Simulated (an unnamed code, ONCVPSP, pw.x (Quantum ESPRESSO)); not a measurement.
# Equation-of-state test of one ONCV potential (tantalum (Ta))

Ta (Z = 73), optimised norm-conserving Vanderbilt (ONCV), made with ONCVPSP 4.0.1.1 (patched build) (PBE, scalar-relativistic). Core [Xe] 4f14, reference 5d3.5 6s1.5. Waves: 6s: rc 2.95 bohr, ncon 4, nbas 7, qcut 1.9 1/bohr, 1 projector; p scattering state at 0.06 Ha: rc 2.60 bohr, ncon 4, nbas 8, qcut 2.9 1/bohr, 1 projector; 5d: rc 2.85 bohr, ncon 3, nbas 8, qcut 4.8 1/bohr, 2 projectors, debl 1.7 Ha. Local part: polynomial inside 2.35 bohr (lpopt 3, dvloc0 1 Ha). Core correction: Teter function, fcfact 2, rcfact 1.24.

Crystal test: bcc Ta in pw.x 7.5, no spin, 14³ k-points, Fermi–Dirac smearing 0.01 Ry, cutoffs 50/200 Ry. The reference is all-electron LAPW (unnamed code) with the same functional, mesh and smearing; V0 and B0 come from Birch–Murnaghan fits to the pressures at five volumes. Errors are pseudo minus all-electron; Δ is the rms difference of the E(V) curves that follow from these fits, minima aligned, over ±6 % about the mean V0. Mesh and smearing are coarse, so the numbers serve the comparison and aren't converged zero-temperature values; the lattice is a test structure that the element need not adopt.

| V (Å³/atom) | P all-electron (GPa) | P pseudo (GPa) |
| --- | --- | --- |
| 17.282 | 12.43 | 6.35 |
| 17.737 | 6.48 | 0.96 |
| 18.192 | 1.22 | -3.81 |
| 18.647 | -3.44 | -8.04 |
| 19.102 | -7.57 | -11.78 |

All-electron: a0 = 3.321 Å (V0 = 18.31 Å³/atom), B0 = 193.2 GPa.

Pseudopotential: mean pressure error (GPa): -5.09; a0 (Å): 3.291; a0 error (%): -0.88; B0 error (%): +0.5; Δ (meV/atom): 20.5. The largest radius (2.95 bohr) exceeds half the bond length (2.71 bohr), so the spheres overlap, which is one possible source of error among others. This is a poor potential for the solid.

Question: At the middle volume, how do free energy and pressure move when the wave cutoff is lowered (ecutrho kept at four times it)?

Answer:

```tsv
cutoff (Ry)	shift of F (meV/atom)	shift of P (GPa)
22	+36.7	+0.12
30	+19.6	+0.36
40	+6.9	+0.54
```

The run at the middle volume (104 k-points, 7 iterations) took about 10 s on one core of a shared host (Neoverse-N1, 64 threads, 124 GiB, load 58).
